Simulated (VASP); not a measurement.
Set up this calculation in VASP 6.6.1, as the native input.

| Property | Result |
| --- | --- |
| Task | single point |
| Functional | PBEsol |
| Potentials or basis | VASP PAW PBE potentials, release 64 (Pt) |
| Cutoff | 520 eV |
| k mesh | 6 × 6 × 4 |
| Occupations | gaussian, width 0.1 eV |
| Spin | no spin polarisation |
| Dipole correction | no |
| Further INCAR settings | ALGO = Normal; EDIFF = 1e-07; NBANDS = 22 |

The structure of Pt lies in POSCAR:

```
Pt
1.0
    3.6656485145      0.0000000000      0.0000000000
   -1.8328242573      3.1745447349      0.0000000000
    0.0000000000      0.0000000000      4.1588009468
Pt
3
Direct
    0.2254000000      0.0000000000      0.3333333333
    0.0000000000      0.2254000000      0.6666666667
    0.7746000000      0.7746000000      0.0000000000
```

The cell was built by a generator and needn't be a form met in nature.

The input as run:

INCAR

```
PREC = Accurate
ENCUT = 520
EDIFF = 1E-7
ISMEAR = 0
SIGMA = 0.1
LREAL = False
LASPH = True
NELM = 100
ALGO = Normal
ISIF = 2
LWAVE = False
LCHARG = False
GGA = PS
NBANDS = 22
```

KPOINTS

```
regular mesh
0
Gamma
  6 6 4
```

Potentials or basis: VASP PAW PBE potentials, release 64 (Pt).

The run is started by

```console
$ cat potpaw_PBE.64/Pt/POTCAR > POTCAR
$ mpirun -np 1 vasp_std > vasp.out
```

It gave:

```
Pressure               : 115.7 GPa
Largest force          : 22.632 eV/Å
Band gap on the k mesh : none (metal or under the smearing width)
```

Caveat: the k mesh is coarse (spacing up to 0.38 Å⁻¹), so the values aren't converged; the pressure on the cell as given is tens of GPa; the PAW data sets were made with another functional, which shifts forces and pressure a little.

Wall time 24 s on 1 thread of Intel(R) Xeon(R) Platinum 8559C (Emerald Rapids) (shared host), peak memory 0.16 GiB.
